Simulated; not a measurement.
Computed with an electronic-structure code, DFT PBE, scalar-relativistic, plane waves, PAW. All cells share a 420 eV cutoff and Γ-centred k meshes spaced about 0.3 Å⁻¹ or finer (0.25 for metals, 2π included). No spin polarisation.

Temperature and zero-point effects are left out.

Two forms of HfTe3W3 were relaxed alike.

A. Space group P4mm (No. 99), tetragonal, a = 4.789 Å, c = 7.981 Å. Around Hf lie 4 W at 2.81 Å, 4 Te at 2.86 Å, 1 Te at 3.06 Å and 4 W at 3.39 Å; Te on a site of symmetry 4mm is surrounded by 4 W at 2.88 Å and 1 Hf at 3.06 Å; around Te on a site of symmetry 2mm lie 2 Hf at 2.86 Å, 3 W at 2.98–3.02 Å and 4 Te at 3.39 Å; around W on a site of symmetry 4mm lie 4 W at 2.70 Å, 4 Te at 2.98 Å and 4 Hf at 3.39 Å; W on a site of symmetry 2mm is surrounded by 2 W at 2.70 Å, 2 Hf at 2.81 Å, 3 Te at 2.88–3.02 Å and 4 W at 3.39 Å.

B. Space group P3m1 (No. 156), trigonal, a = 5.505 Å, c = 8.994 Å. Hf has 6 W at 3.01 Å and 3 Te at 3.36 Å; Te on its first site has 3 W at 2.82 Å and 3 Hf at 3.36 Å; Te on its second site has 3 W at 2.75 Å and 3 Te at 3.18 Å; Te on its third site has 3 W at 2.75 Å and 3 Te at 3.18 Å; W has 2 W at 2.66 Å, 3 Te at 2.75–2.82 Å, 2 W at 2.85 Å and 2 Hf at 3.01 Å.

Question: Which would you expect to be lower, and how large is the difference?

Answer: A is lower, by 67 meV/atom. A has space group P4mm (No. 99), 26.1 Å³/atom and no gap on its mesh; B has space group P3m1 (No. 156), 33.7 Å³/atom and no gap. Counting Te atoms around Hf and W (those within 1.25 times the shortest such distance or 1.15 times the sum of covalent radii; a slash parts the counts of unlike sites), A has Hf 5, W 3/4 and B has Hf 3, W 3. Even the lower one lies +0.33 eV/atom against the reference forms of the elements (uncorrected), so neither is stable at this level. Both come from trial cells of a structure search, whose lowest cell (P6_3/m, 21.3 Å³/atom) lies 121 meV/atom below the lower of the two.

Weakly bound directions are ill-defined at this level, which has no dispersion term (P4mm, P3m1), and this can change margins and order among such cells. These runs have no spin–orbit coupling, which can matter for Hf, Te and W. Cells relaxed within their symmetry can be saddle points. Some types were kept out of the candidates beforehand, so the set may lack a known form.

Cost: 3 of the runs behind this (PBE cell relaxation; inputs of 7 to 14 atoms) took 6.6 to 13 min of wall time each, on one thread of Intel Xeon at 2.5 GHz (Skylake/Cascade Lake). Launch command: `dft run input.yaml --threads 1 --pin off --max-ram 2560MiB --backend cpu --events-out ev --progress --plain --runs-dir out`. The hosts were shared, so the times are rough. The program was a development build.
